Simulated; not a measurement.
An input:

```yaml
crystal:
  lattice:
    - [0.0, 4.3453186755, 4.3453186755]
    - [4.3453186755, 0.0, 4.3453186755]
    - [4.3453186755, 4.3453186755, 0.0]
  atoms:
    - { symbol: Ca, position: [0.125, 0.125, 0.125] }
    - { symbol: Ca, position: [0.875, 0.875, 0.875] }
hamiltonian:
  xc: pbe
  pseudopotentials:
    kind: paw
    paw:
      Ca: "pseudopotentials/Ca.paw"
basis:
  ecutwfc: 420
  fft_grid_basis: typed
kpoints:
  mp_grid: { grid: [11, 11, 11], shift: [0, 0, 0] }
magnetization:
  spin_polarized: false
scf:
  occupations: { method: fermi_dirac, width: 0.1 }
output:
  stress: true
```

Terminal output

```
Engine: dft, x86_64-unknown-linux-gnu
Pseudopotentials: kind: paw
Pseudopotential: Ca, paw, valence charge 10, recommended cutoff 420 eV (normal) 
Functional definition: PBE
  parameter kappa = 0.804
  parameter beta = 0.06672455060314922
  exchange = pbe_x(kappa = kappa, mu = beta*pi^2/3)
  correlation = pbe_c(beta = beta)
Crystal: 2 atoms, lattice volume = 164.095 Å³
Basis set: ecut = 420 eV, 3143 PW (Γ)
Bands: 14, of which v1, the nominal top of the filled ones, is band 10 counted from 1 (9 counted from 0)
Symmetry: 48 space group operations
Space group: Fd-3m (ITA 227), of the structure as read, at distance tolerance 5.5e-5 Å
k-points: 56 of 1331
Non-local potential: Ca, projectors of the file, l = 0: 3, l = 1: 2, l = 2: 2
PAW form: soft (Blöchl's): semilocal exchange-correlation on the pseudo side does not see the compensation charge
PAW one-centre angular grid: Ca, 110 points (default); XC on 64 Gauss nodes
Initial density: superposition of atomic densities (neutral atoms: chi_scale 0, normalization atom), corrected by the library's trained network
Initial wavefunctions: pseudopotential atomic-orbital guess
Functional: x = pbe(κ = 0.804, μ = 0.2195149727645171), c = pbe(β = 0.06672455060314922)
SCF iter   1: F=—  HF=-3631.680034 eV  |F-HF|=—  |Δ(HF+E_count)|=         —  Δρ=1.99e-3  dr2=2.80e-2  ethr=1.77e-3  ⟨swp⟩=8.1  Hψ=11864  notcnv=0
automatic band count: the SCF goes on with 18 bands, as 14 were too few: the levels above may hold too much charge
SCF iter   2: F=—  HF=-3631.679925 eV  |F-HF|=—  |Δ(HF+E_count)|=   1.08e-4  Δρ=6.94e-4  dr2=3.20e-3  ethr=1.40e-4  ⟨swp⟩=1.3  Hψ=1489  notcnv=0
SCF iter   3: F=—  HF=-3631.680345 eV  |F-HF|=—  |Δ(HF+E_count)|=   4.20e-4  Δρ=3.13e-4  dr2=3.92e-4  ethr=1.60e-5  ⟨swp⟩=1.3  Hψ=1051  notcnv=0
SCF iter   4: F=—  HF=-3631.680357 eV  |F-HF|=—  |Δ(HF+E_count)|=   1.26e-5  Δρ=8.12e-5  dr2=1.58e-5  ethr=1.96e-6  ⟨swp⟩=3.0  Hψ=1825  notcnv=0
SCF iter   5: F=—  HF=-3631.680428 eV  |F-HF|=—  |Δ(HF+E_count)|=   7.10e-5  Δρ=1.88e-5  dr2=8.38e-7  ethr=7.89e-8  ⟨swp⟩=3.0  Hψ=1896  notcnv=0
SCF iter   6: F=-3631.680430 eV  HF=-3631.680430 eV  |F-HF|=6.21e-9  |Δ(HF+E_count)|=   1.26e-6  Δρ=2.72e-6  dr2=2.58e-8  ethr=5.00e-10  ⟨swp⟩=5.0  Hψ=2887  notcnv=0
SCF 1 converged in 6 iterations: F = -3631.680430 eV  dr2 = 2.58e-8
SCF converged after 6 iterations
Free energy (F): -3631.680430 eV
Harris-Foulkes:  -3631.680430 eV  (|F-HF|=6.21e-9)
Internal energy: -3631.572435 eV  (E = F + TS)
E sigma→0 (E₀):  -3631.626432 eV
Entropy (-TS):   -0.107995 eV (-53.997 meV/atom)
Fermi energy:    1.396282 eV
--- Per-component energies (eV) ---
  E_band       = -439.382735
  E_kinetic    = 546.269602
  E_local      = -2205.912370  (includes V_loc(G=0)·N_el)
  E_nonlocal   = 127.481375
  E_hartree    = 778.140921
  E_xc         = -268.687282
  E_vxc        = -334.643798  (∫ρ·V_xc dr)
  E_paw        = -1716.318138  (= ΣΔE_a)
  E_vpaw       = -128.853739  (= ΣTr[D̂ρ^β])
  E_aug_tail   = -0.000012  (compensation charges beyond the density's cutoff)
  E_ewald      = -892.546530
  E_smearing   = -0.107995  (= −TS)
  E_closure    = -0.000000  (closes the sum)
  Σ components = -3631.680430   (vs F -3631.680430, Δ=0.00e0)
--- Stress (GPa, compression-positive) ---
       -0.115996       0.000000      -0.000000
        0.000000      -0.115996       0.000000
       -0.000000       0.000000      -0.115996
  P = ⅓ Tr σ = -0.1160 GPa (-1.160 kbar)
```

The PBE equation of state behind this (2 atoms in its input) needed 12 s on one thread (processor not recorded). The program was a development build.
